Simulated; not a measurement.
**Two states of VF₃**

```xyz
8
Lattice="5.0851 0.0000 0.0000 2.4866 -4.3455 0.0000 0.0000 0.0000 14.5106" Properties=species:S:1:pos:R:3 pbc="T T T"
V     7.2840   -4.1362    0.6191
V     2.3076   -1.2718    2.7752
F     4.3893   -4.1444    3.8054
F     6.4410   -2.4993    3.7438
F     3.8855   -1.5377    3.6728
F     2.8246   -2.6820    1.5671
F     3.2844   -0.0396    1.6204
F     0.7285   -0.9946    1.6110
```

Level: PBE; 420 eV; 4×4×1 (shifted by 0.5, 0.5, 0 steps) mesh; gaussian occupations (width 0.2806 eV); the program, fixed geometry.

State A: V1 up, V2 up (collinear spin). State B: V1 up, V2 down (collinear spin).

Problem. Which state is lower, and how do they differ?

Solution. State A is lower by 7.8 meV an atom at zero smearing. So small a gap isn't resolved on this mesh where a state is a metal.

| state | free energy (meV/atom) | largest moment in a small sphere (μB) | net moment (μB/cell) | gap on mesh (eV) | pressure (GPa) | largest force (eV/Å) |
| --- | --- | --- | --- | --- | --- | --- |
| A | 0.0 | 1.85 | 4.00 | 0.08 (under the smearing) | 0.4 | 6.33 |
| B | 7.6 | 1.82 | 2.05 | 0.12 | 0.5 | 6.50 |

Origin: a slab in vacuum, so it need not be a known compound. Caveats: the exchange-correlation potential is rough where the density is thin; semilocal functionals often miss the gap of such magnets; the k mesh is coarse if the cell is a metal; atoms or cell far from equilibrium; wide smearing; stress is the mean over slab and vacuum; the gap is not wide against the smearing.

Time and hardware: of two timed runs behind this (inputs of 8 atoms), the shorter needed 16 s of wall time and the longer 20 s, on one thread (processor not recorded). The program was a development build.
